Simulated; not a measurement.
## Sb₂Pt under compression: one row to predict

The structure comes from a generated guess, relaxed at this level; another structure or a mixture of phases may lie lower.

Level of theory: DFT PBE, scalar-relativistic, plane waves, PAW. Cutoff 420 eV, Γ-centred 6×6×8 mesh (6-atom cell), Gaussian smearing of 0.10 eV, no spin polarisation.

```xyz
6
Lattice="5.3643 0.0000 0.0000 0.0000 6.5625 0.0000 0.0000 0.0000 4.1607" Properties=species:S:1:pos:R:3 pbc="T T T"
Sb    1.1588    2.4239    0.0000
Sb    4.2055    4.1386    0.0000
Sb    3.8409    0.8574    2.0803
Sb    1.5234    5.7051    2.0803
Pt    0.0000    0.0000    0.0000
Pt    2.6821    3.2812    2.0803
```

The cell was set to several volumes, with shape and atoms relaxed at each where symmetry leaves them free. Pressure is positive in compression, and energies count from the lowest row. No row has a gap on its mesh.

| row | V (Å³/atom) | P (GPa) | ΔE (meV/atom) |
| --- | --- | --- | --- |
| 1 | 21.482 | 17.52 | 140.9 |
| 2 | 22.214 | 11.90 | 74.0 |
| 3 | 22.947 | ? | ? |
| 4 | 23.679 | 3.26 | 7.1 |
| 5 | 24.411 | -0.02 | 0.0 |
| 6 | 25.144 | -2.75 | 6.6 |
| 7 | 25.876 | -5.02 | 24.7 |
| 8 | 26.852 | -7.43 | 63.1 |

Question: Find B = −V·ΔP/ΔV from rows 4 and 6 and from rows 1 and 2, and from the two its slope B′ and its value B0 at zero pressure.

Answer: Rows 4 and 6 give −(23.679 + 25.144)/2 × (-2.75 − (3.26))/(25.144 − 23.679) = 100.1 GPa at a mean pressure of 0.25 GPa. Rows 1 and 2 give −(21.482 + 22.214)/2 × (11.90 − (17.52))/(22.214 − 21.482) = 167.7 GPa at a mean pressure of 14.71 GPa. So B′ = (167.7 − 100.1)/(14.71 − (0.25)) = 4.67 and B0 = 100.1 − 4.67 × (0.25) = 98.9 GPa. A third-order Birch–Murnaghan fit to all the energies gives B0 = 99.8 GPa and B′ = 5.1.

Question: Estimate the pressure and energy of row 3.

Answer: From row 5, V0 = 24.411 × (1 + (-0.02)/98.9) = 24.406 Å³/atom. Murnaghan's form P = (B0/B′)·[(V0/V)^B′ − 1] gives (98.9/4.67) × [(24.406/22.947)^4.67 − 1] = 7.06 GPa; the computed pressure is 7.19 GPa, so the estimate is off by -0.13 GPa. The work of compression from row 4, with the mean of the two pressures, gives ΔE = 7.1 + (7.06 + 3.26)/2 × (23.679 − 22.947)/160.2 × 1000 = 30.7 meV/atom (1 eV/Å³ = 160.2 GPa); the computed value is 30.7 meV/atom.

These runs have no spin–orbit coupling, which can matter for Pt and Sb. All volumes keep the k mesh of the relaxed cell. A later test with randomly moved atoms came back to the same energy, though modes that don't fit the test's cell weren't probed.

Wall-clock times with 6 atoms in the input, where recorded: PBE cell relaxation (2 runs), 64 s to 2.8 min each; PBE fixed-volume relaxation (7 runs), 2.2 to 2.7 min each. They ran on one thread of Arm Neoverse V2. Launch command: `dft run input.yaml --threads 1 --pin off --max-ram 2560MiB --backend cpu --events-out ev --progress --plain --runs-dir out`. Each time covers all that its run computed. The hosts were shared, and the program was a development build.
